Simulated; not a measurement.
# ThSi2-type LaSi2

The computed numbers are results of r²SCAN, scalar-relativistic (no spin polarisation) in a plane-wave PAW code at 500 eV, Γ-centred 10×10×10 mesh, 0.05 eV Gaussian smearing; PAW files: the program's generated set soft_2.

```
CELL_PARAMETERS angstrom
-2.18381 2.18381 6.86727
2.18381 -2.18381 6.86727
2.18381 2.18381 -6.86727
ATOMIC_POSITIONS crystal
La 0.00000 0.00000 0.00000
La 0.75000 0.25000 0.50000
Si 0.41493 0.41493 0.00000
Si 0.16493 0.66493 0.50000
Si 0.33507 0.83507 0.50000
Si 0.58507 0.58507 0.00000
```

The compound is reported in the structure type of the start.

The run above is the reference. The same cell was run again with other input settings; several of them aren't fit for production, so the rows show the settings' effect and aren't properties of the material.

```tsv
keys changed	outcome	ΔE (meV/atom)	P (GPa)	gap on the mesh (eV)	cell moment (μB)	largest force component (eV/Å)	SCF iterations	rough core-seconds	new warnings
none (reference)	converged	0.0	0.0	metal	–	0.007	–	–	–
kpoints.mp_grid.grid: [10, 10, 10] → [7, 7, 7]	converged	0.8	0.1	metal	–	0.061	7	40	–
scf.occupations.method: "gaussian" → "cold"; scf.occupations.width: 0.05 → 0.1; scf.eigensolver.kind: "davidson"; basis.precision: "f64"	converged	-0.1	0.0	metal	–	0.010	8	120	–
scf.occupations.method: "gaussian" → "cold"; scf.occupations.width: 0.05 → 0.025; hamiltonian.dispersion: "d4"	converged	–	-0.9	metal	–	0.012	7	80	–
hamiltonian.dispersion: "d3bjatm"	converged	–	-1.1	metal	–	0.006	7	100	–
kpoints.mp_grid.grid: [10, 10, 10] → [15, 15, 15]	converged	0.4	0.0	metal	–	0.017	7	170	–
scf.convergence.dr2_threshold: 1e-08	converged	0.0	0.0	metal	–	0.007	8	90	stress scf threshold loose
scf.n_extra_bands: 16; accuracy: "low"	converged	0.0	0.0	metal	–	0.007	7	70	–
```

ΔE is the energy with the smearing extrapolated to zero. It is left out where the change alters the Hamiltonian or the spin treatment. The varied runs start from atomic densities (corrected by the program's trained start where that serves), with the default search for lower states unless a row changes it.

What happens with these changes: scf.occupations.width: 0.05 → 0.2?

outcome converged, ΔE (meV/atom) 0.0, P (GPa) 0.0, gap on the mesh (eV) metal, largest force component (eV/Å) 0.001, SCF iterations 7, rough core-seconds 80.

What happens with these changes: kpoints.mp_grid.grid: [10, 10, 10] → [7, 7, 7]; scf.occupations.width: 0.05 → null; scf.occupations.method: "gaussian" → "tetrahedron_uncorrected"?

outcome converged, ΔE (meV/atom) 16.4, P (GPa) 0.3, gap on the mesh (eV) metal, largest force component (eV/Å) 0.012, SCF iterations 7, rough core-seconds 30, new warnings band table not solved further.

The pair part of a dispersion correction pulls inward (a three-body part mostly pushes out), and in metals and ionic crystals with large ions it often overbinds.

Of the reference: Spin–orbit coupling, which matters for such heavy elements, is left out.

Hardware used for the timed runs behind this: 4 threads of AMD EPYC 7R43 (Zen 3). The hosts were shared, and the program was a development build.
